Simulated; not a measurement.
An input:

```yaml
crystal:
  lattice:
    - [0.0, 2.8061666699, 2.8061666699]
    - [2.8061666699, 0.0, 2.8061666699]
    - [2.8061666699, 2.8061666699, 0.0]
  atoms:
    - { symbol: Cu, position: [0.125, 0.125, 0.125] }
    - { symbol: Cu, position: [0.875, 0.875, 0.875] }
hamiltonian:
  xc: blyp
  pseudopotentials:
    kind: paw
    paw:
      Cu: "pseudopotentials/Cu.paw"
basis:
  ecutwfc: 420
  fft_grid_basis: typed
kpoints:
  mp_grid: { grid: [11, 11, 11], shift: [0, 0, 0] }
magnetization:
  spin_polarized: false
scf:
  occupations: { method: fermi_dirac, width: 0.1 }
  lower_state_search: "off"
output:
  stress: true
  write_density: true
  write_potential: true
  elf: true
  volumetric_format: npy
```

Terminal output

```
Engine: dft, x86_64-unknown-linux-gnu
Pseudopotentials: kind: paw
Pseudopotential: Cu, paw, valence charge 19, recommended cutoff 420 eV (normal) 
Functional definition: BLYP
  parameter beta = 0.0042
  parameter a = 0.04918
  parameter b = 0.132
  parameter c = 0.2533
  parameter d = 0.349
  exchange = b88_x(beta = beta)
  correlation = lyp_c(a = a, b = b, c = c, d = d)
Crystal: 2 atoms, lattice volume = 44.195 Å³
Basis set: ecut = 420 eV, 869 PW (Γ), exchange–correlation on 54×54×54 points (8 copies of the dense FFT grid, shifted against one another)
Bands: 23, of which v1, the nominal top of the filled ones, is band 19 counted from 1 (18 counted from 0)
Symmetry: 48 space group operations
Space group: Fd-3m (ITA 227), of the structure as read, at distance tolerance 3.5e-5 Å
k-points: 56 of 1331
Non-local potential: Cu, projectors of the file, l = 0: 3, l = 1: 2, l = 2: 3, l = 3: 1
PAW form: soft (Blöchl's): semilocal exchange-correlation on the pseudo side does not see the compensation charge
PAW frozen core: Cu, regenerated for the run's functional, and the local potential with it (the file was generated under x = pbe(κ = 0.804, μ = 0.2195149727645171), c = pbe(β = 0.06672455060314922))
PAW one-centre angular grid: Cu, 590 points (default); XC on 64 Gauss nodes
Initial density: superposition of atomic densities (neutral atoms: chi_scale 0, normalization atom), corrected by the library's trained network
Initial wavefunctions: pseudopotential atomic-orbital guess
Functional: x = b88, c = lyp
SCF iter   1: F=—  HF=-13266.964978 eV  |F-HF|=—  |Δ(HF+E_count)|=         —  Δρ=1.07e-2  dr2=5.61e-2  ethr=1.77e-3  ⟨swp⟩=4.9  Hψ=4988  notcnv=0
SCF iter   2: F=—  HF=-13266.960055 eV  |F-HF|=—  |Δ(HF+E_count)|=   4.92e-3  Δρ=7.80e-3  dr2=1.28e-2  ethr=1.48e-4  ⟨swp⟩=2.0  Hψ=2531  notcnv=0
SCF iter   3: F=—  HF=-13266.955185 eV  |F-HF|=—  |Δ(HF+E_count)|=   4.87e-3  Δρ=1.93e-3  dr2=3.28e-3  ethr=3.38e-5  ⟨swp⟩=2.1  Hψ=2071  notcnv=0
SCF iter   4: F=—  HF=-13266.955071 eV  |F-HF|=—  |Δ(HF+E_count)|=   1.14e-4  Δρ=1.98e-3  dr2=8.09e-4  ethr=8.64e-6  ⟨swp⟩=2.0  Hψ=1851  notcnv=0
SCF iter   5: F=—  HF=-13266.955089 eV  |F-HF|=—  |Δ(HF+E_count)|=   1.84e-5  Δρ=1.38e-4  dr2=8.03e-6  ethr=2.13e-6  ⟨swp⟩=2.0  Hψ=1855  notcnv=0
SCF iter   6: F=—  HF=-13266.955092 eV  |F-HF|=—  |Δ(HF+E_count)|=   2.51e-6  Δρ=2.34e-5  dr2=3.31e-7  ethr=2.11e-8  ⟨swp⟩=2.0  Hψ=1907  notcnv=0
SCF iter   7: F=-13266.955092 eV  HF=-13266.955092 eV  |F-HF|=1.74e-9  |Δ(HF+E_count)|=   8.30e-8  Δρ=2.61e-6  dr2=2.92e-9  ethr=2.63e-10  ⟨swp⟩=8.8  Hψ=8703  notcnv=0
SCF 1 converged in 7 iterations: F = -13266.955092 eV  dr2 = 2.92e-9
SCF converged after 7 iterations
Free energy (F): -13266.955092 eV
Harris-Foulkes:  -13266.955092 eV  (|F-HF|=1.74e-9)
Internal energy: -13266.928943 eV  (E = F + TS)
E sigma→0 (E₀):  -13266.942018 eV
Entropy (-TS):   -0.026148 eV (-13.074 meV/atom)
Fermi energy:    7.021326 eV
--- Per-component energies (eV) ---
  E_band       = -1052.987097
  E_kinetic    = 599.255772
  E_local      = -10958.915116  (includes V_loc(G=0)·N_el)
  E_nonlocal   = 777.848161
  E_hartree    = 4834.325705
  E_xc         = -172.777943
  E_vxc        = -221.659700  (∫ρ·V_xc dr)
  E_paw        = -3357.290923  (= ΣΔE_a)
  E_vpaw       = -918.167158  (= ΣTr[D̂ρ^β])
  E_aug_tail   = 0.000510  (compensation charges beyond the density's cutoff)
  E_ewald      = -4989.376048
  E_core_change = 0.000939  (= ΣΔE_core)
  E_smearing   = -0.026148  (= −TS)
  E_closure    = -0.000000  (closes the sum)
  Σ components = -13266.955092   (vs F -13266.955092, Δ=0.00e0)
--- Stress (GPa, compression-positive) ---
       -2.778618      -0.000000      -0.000000
       -0.000000      -2.778618      -0.000000
        0.000000      -0.000000      -2.778618
  P = ⅓ Tr σ = -2.7786 GPa (-27.786 kbar)
--- Band table (eV; the first three rows and the last of 56) ---
  k-point 0: bands = ["-104.5385", "-104.5195", "-62.0372", "-62.0372", "-62.0372", "-61.9820", "-61.9820", "-61.9820", "1.4846", "4.4709", "4.4709", "4.4709", "4.4940", "4.4940", "5.3738", "5.3738", "5.3738", "5.8796", "5.8796", "15.7849", "15.7849", "15.7849", "16.8295"]
  k-point 1: bands = ["-104.5382", "-104.5198", "-62.0376", "-62.0376", "-62.0369", "-61.9823", "-61.9816", "-61.9816", "1.5989", "4.4181", "4.4181", "4.4719", "4.5638", "4.5638", "5.3562", "5.3701", "5.3701", "5.8805", "5.8805", "14.1587", "15.3058", "15.3058", "17.1878"]
  k-point 2: bands = ["-104.5374", "-104.5206", "-62.0386", "-62.0386", "-62.0360", "-61.9833", "-61.9806", "-61.9806", "1.9334", "4.3851", "4.3851", "4.4773", "4.6356", "4.6356", "5.3147", "5.3709", "5.3709", "5.8799", "5.8799", "12.0486", "14.6349", "14.6349", "17.0036"]
  k-point 55: bands = ["-104.5298", "-104.5281", "-62.0467", "-62.0457", "-62.0133", "-62.0062", "-61.9737", "-61.9727", "4.2406", "4.2776", "4.3913", "4.4788", "4.8600", "5.0227", "5.0794", "5.1739", "5.9677", "5.9935", "7.1497", "7.6427", "9.0328", "10.0110", "17.3610"]
```

Cost: the BLYP equation of state behind this (2 atoms in its input) took 0.98 s of wall time on 2 threads of AMD EPYC 9R45 (Zen 5). The host was shared, and the program was a development build.
